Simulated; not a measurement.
The cell is a 12-atom cell of ZrSn3O8 built on the cubic fluorite structure (relaxed group Cmmm); cell and atoms were relaxed with r2SCAN. It is orthorhombic, Cmmm (No. 65); conventional cell a = 7.261 Å, b = 10.154 Å, c = 3.550 Å, 10.91 Å³ an atom. Sn is surrounded by 8 O at 2.18–2.21 Å; O is surrounded by 3 Sn at 2.18–2.21 Å and 1 Zr at 2.22 Å; O is surrounded by 2 Zr at 2.19 Å and 2 Sn at 2.21 Å; O is surrounded by 4 Sn at 2.18–2.21 Å; Zr is surrounded by 8 O at 2.19–2.22 Å.

```
Sn O Zr
1.0
     3.63047   -5.07721    0.00000
     3.63047    5.07721    0.00000
     0.00000    0.00000    3.55021
Sn O Zr
3 8 1
Direct
  0.00000 0.50000 0.00000
  0.50000 0.50000 0.50000
  0.50000 0.00000 0.00000
  0.37634 0.12630 0.50000
  0.12630 0.37634 0.50000
  0.87358 0.12642 0.00000
  0.62531 0.37469 0.00000
  0.37469 0.62531 0.00000
  0.12642 0.87358 0.00000
  0.87370 0.62366 0.50000
  0.62366 0.87370 0.50000
  0.00000 0.00000 0.50000
```

3 runs of the program on this cell differ in the functional (and in the settings that go with it). Levels are in eV from each run's valence top; v1 is the last filled band, c1 the first empty one.

Run A, mean stress 0.0 GPa (compression positive):
```
point     v4     v3     v2     v1    c1    c2
    Γ  -1.01  -0.42  -0.39  -0.11  1.57  3.38
    Y  -0.59  -0.56  -0.54  -0.41  3.31  3.62
   C₀  -0.93  -0.81  -0.75  -0.30  3.37  3.94
   A₀  -0.51  -0.40  -0.28  -0.24  2.50  4.15
    T  -0.40  -0.21  -0.12  -0.11  2.30  3.99
    S  -1.05  -1.03  -0.82  -0.73  3.48  3.87
```

Run B, mean stress -2.7 GPa (compression positive):
```
point     v4     v3     v2     v1    c1    c2
    Γ  -1.10  -0.44  -0.42  -0.14  2.42  4.36
    Y  -0.64  -0.59  -0.59  -0.44  4.31  4.57
   C₀  -1.00  -0.86  -0.81  -0.33  4.35  4.90
   A₀  -0.54  -0.44  -0.34  -0.26  3.47  5.20
    T  -0.43  -0.21  -0.16  -0.14  3.26  5.02
    S  -1.16  -1.09  -0.88  -0.79  4.48  4.80
```

Run C, mean stress -2.7 GPa (compression positive):
```
point     v4     v3     v2     v1    c1    c2
    Γ  -1.09  -0.44  -0.42  -0.15  3.13  5.12
    Y  -0.64  -0.59  -0.58  -0.44  5.06  5.32
   C₀  -1.00  -0.86  -0.81  -0.33  5.11  5.66
   A₀  -0.54  -0.44  -0.34  -0.27  4.22  5.97
    T  -0.43  -0.21  -0.16  -0.15  4.01  5.78
    S  -1.16  -1.10  -0.88  -0.79  5.24  5.55
```

Question: Match the runs to r2SCAN, HSE06, PBE0.

Answer: A is r2SCAN, B is HSE06, C is PBE0. In order of the gap: r2SCAN 1.57, HSE06 2.42, PBE0 3.13 eV. The stress vanishes for r2SCAN, which relaxed the cell.

No spin polarisation. The prototype was imposed, so other structures may be more stable.

Spin-orbit coupling is left out, which matters wherever the heavy atoms make up the band edges.

The stress of a hybrid is loosely converged in these runs.

The meshes of the hybrids are coarse, so their gaps aren't converged to the digits shown.

Wall time of the runs with 12 atoms in the input: r2SCAN single point, 11 s; PBE band structure, 15 s; r2SCAN relaxation, 16 s; PBE relaxation, 34 s; PBE0 single point, 83 s; HSE06 single point, 90 s. They ran on one NVIDIA H100 GPU, with 2 threads of AMD EPYC 7R13 (Zen 3). The times give a sense of scale, and aren't a controlled comparison. The hosts were shared, and the program was a development build.
